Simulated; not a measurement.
# AlP (wurtzite type): how the settings move a single-point run

How sensitive is a single-point run of AlP (wurtzite type) to its settings? A reference run comes first, then one run with altered input.

Computed with an electronic-structure code (reference: DFT, PBE, all-electron LAPW, scalar-relativistic, unless a step's input says otherwise).

### Step 1. The starting structure

Symmetry: P6_3mc, No. 186, hexagonal system. The conventional cell has a = 3.887 Å, b = 3.887 Å, c = 6.381 Å, α = 90.00°, β = 90.00°, γ = 120.00°. Al (site symmetry 3m) has 4 P at 2.38 to 2.39 Å as nearest neighbours. P (site symmetry 3m) has 4 Al at 2.38 to 2.39 Å as nearest neighbours.

Coordinates:

```xyz
4
Lattice="3.8872 0.0000 0.0000 -1.9436 3.3664 0.0000 0.0000 0.0000 6.3811" Properties=species:S:1:pos:R:3 pbc="T T T"
Al    0.0000    2.2443    0.0036
Al    1.9436    1.1221    3.1941
P     0.0000    2.2443    2.3957
P     1.9436    1.1221    5.5863
```

### Step 2. Reference

File input.yaml:

```yaml
crystal:
  lattice:
    - [3.8872201067, 0.0, 0.0]
    - [-1.9436100533, 3.3664313625, 0.0]
    - [0.0, 0.0, 6.3811280801]
  atoms:
    - { symbol: Al, position: [0.3333333333, 0.6666666667, 0.0005589056] }
    - { symbol: Al, position: [0.6666666667, 0.3333333333, 0.5005589056] }
    - { symbol: P, position: [0.3333333333, 0.6666666667, 0.3754410944] }
    - { symbol: P, position: [0.6666666667, 0.3333333333, 0.8754410944] }
kpoints:
  mp_grid: { grid: [10, 10, 6] }
  band_path:
    path:
      - [0.0, 0.0, 0.0]
      - [0.5, 0.0, 0.0]
      - [0.3333333333, 0.3333333333, 0.0]
      - [0.0, 0.0, 0.0]
      - [0.0, 0.0, 0.5]
      - [0.5, 0.0, 0.5]
      - [0.3333333333, 0.3333333333, 0.5]
      - [0.0, 0.0, 0.5]
      - [0.5, 0.0, 0.5]
    npoints: 14
scf:
  occupations: { method: fermi_dirac, width: 0.03 }
hamiltonian:
  xc: pbe
  pseudopotentials: { kind: all_electron, lapw: { basis_error: 0.001 } }
output:
  forces: true
  stress: true
  eigenvalues: true
  populations: true
  dos: { projected: true, de: 0.2, e_range: [-14, 8] }
```

Run with:

```
$ dft run input.yaml --threads 1 --pin off --max-ram 3072MiB --backend cpu --events-out ev --progress --plain --runs-dir out
```

### Step 3. Changed: n_extra_bands 2

input.yaml, as its differences from that of step 2:

```diff
@@ -26,2 +26,3 @@
   occupations: { method: fermi_dirac, width: 0.03 }
+  n_extra_bands: 2
 hamiltonian:
@@ -34,2 +35 @@
   populations: true
-  dos: { projected: true, de: 0.2, e_range: [-14, 8] }
```

Q: Predict the outcome of this session. Wanted: for each run, ending; energy change; pressure; gap; force.

As calculated:

```
               run     ending  energy change  pressure (GPa)  gap (eV)  force (eV/Å)  cycles  time
         reference  converged              0             0.0      1.96          0.00       9  30 s
1: n_extra_bands 2  converged   0.0 meV/atom             0.0      1.96          0.00       9  26 s
```

Times don't compare one to one where runs were asked for different outputs or read a saved state (see the inputs); cycles may leave out searches for a lower state.

Residual by cycle in the longest SCF loop of each run; runs are numbered as in the table. The quantity is the density residual dr2, in eV.

```
cycle  reference    run 1
    1       2.42     2.42
    2      0.661     0.71
    3     0.0633   0.0684
    4    0.00204  0.00255
    5     2.8e-4   3.7e-4
    6     1.2e-5   1.6e-5
    7     1.1e-6   1.7e-6
    8     1.0e-7   1.6e-7
    9     5.1e-9   8.6e-9
```

**Reading.** Energy and cycle count are those of the reference, so the change (band count) left the result and the number of cycles as they were.

These are semilocal Kohn-Sham gaps, which aren't the measured quantity. Such gaps usually fall short of the measured ones.

Run times: of two timed runs behind this (inputs of 4 atoms), the shorter took 26 s of wall time and the longer 30 s, on one thread (processor not recorded). The program was a development build.
